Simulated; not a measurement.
**Ionic part of the dielectric constant of RbCl at -0.6 GPa, mode by mode**

Level of theory: DFT LDA, scalar-relativistic, plane waves, PAW. Cutoff 420 eV, 6×6×6 k-points (Γ-centred), fixed occupations. No spin polarisation. Phonons by linear response, acoustic sum rule imposed.

It takes space group Pm-3m (No. 221, cubic). The conventional cell has a = 3.813 Å, b = 3.813 Å, c = 3.813 Å, α = 90.00°, β = 90.00°, γ = 90.00°. Rb (site symmetry m-3m) has 8 Cl at 3.30 Å as nearest neighbours. Around Cl (site symmetry m-3m) lie 8 Rb at 3.30 Å.

The cell is the ideal cubic caesium chloride prototype; this isn't the usual structure of the compound.

The primitive cell has V = 55.44 Å³ and ε∞,zz = 2.868. Each polar mode adds Δε = (4.92064×10⁷/V)·S/ν² along z, with S its oscillator strength in e²/amu, ν in cm⁻¹ and V in Å³.

Task: From these modes, find each Δε and ε0,zz.
| ν (cm⁻¹) | S_zz (e²/amu) |
| --- | --- |
| 112.4 | 0.06068 |

Result:
```csv
ν (cm⁻¹),Δε
112.4,4.26
```

The sum is 4.262, so ε0,zz = 7.13; the run's tensor has 7.13.

Task: Where do the longitudinal modes lie for a wave vector along z?

Result: At 177 cm⁻¹. The Lyddane–Sachs–Teller product Π(ν_LO/ν_TO)² = 2.49 matches ε0/ε∞ = 2.49.

Cost: 1 run of about 0.48 core-minutes, on Arm Neoverse N1 (shared hosts).